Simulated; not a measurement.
# CuCl: lattice vibrations and screening

Computed with an electronic-structure code (DFT PBE, scalar-relativistic, plane waves, PAW, unless a step's input says otherwise).

## (1) The system as given

It takes space group F-43m (No. 216, cubic). The conventional cell has a = 5.424 Å, b = 5.424 Å, c = 5.424 Å, α = 90.00°, β = 90.00°, γ = 90.00°. Around Cu (site symmetry -43m) lie 4 Cl at 2.35 Å. Around Cl (site symmetry -43m) lie 4 Cu at 2.35 Å.

Structure file:

```cif
data_structure
_symmetry_space_group_name_H-M 'P 1'
_symmetry_Int_Tables_number 1
_cell_length_a 3.8354
_cell_length_b 3.8354
_cell_length_c 3.8354
_cell_angle_alpha 60.005
_cell_angle_beta 60.005
_cell_angle_gamma 60.005
_cell_volume 39.90
loop_
_atom_site_label
_atom_site_type_symbol
_atom_site_fract_x
_atom_site_fract_y
_atom_site_fract_z
_atom_site_occupancy
Cu1 Cu 0.00853 0.00853 0.00853 1
Cl1 Cl 0.75847 0.75847 0.75847 1
```

It goes back to a database entry, which need not be the stable form.

This cell was relaxed beforehand with the same method: volume 19.95 Å³/atom, gap on the mesh 0.53 eV.

## (2) Phonons at the zone centre

Contents of input.yaml:

```yaml
crystal:
  lattice:
    - [1.9178607655, 1.1072774293, 3.1314999051]
    - [-1.9178607655, 1.1072774293, 3.1314999051]
    - [0.0, -2.2145548584, 3.1314999051]
  atoms:
    - { symbol: Cu, position: [0.0085299894, 0.0085299894, 0.0085299894] }
    - { symbol: Cl, position: [0.7584686806, 0.7584686806, 0.7584686806] }
basis:
  ecutwfc: 420
kpoints:
  mp_grid: { grid: [12, 12, 12] }
hamiltonian:
  xc: pbe
scf:
  occupations: { method: fixed }
output:
  eigenvalues: true
phonons:
  method: dfpt
  dielectric: true
  rigid_motions: translations
  eigenvectors: true
```

Command:

```bash
$ dft run input.yaml --threads 2 --pin off --max-ram 5120MiB --backend cpu --events-out ev --progress --plain --runs-dir out
```

Q: Estimate wall time and peak memory on 2 threads of an Arm CPU, shared host.

About 3.2 min, with a peak of 1.4 GiB.
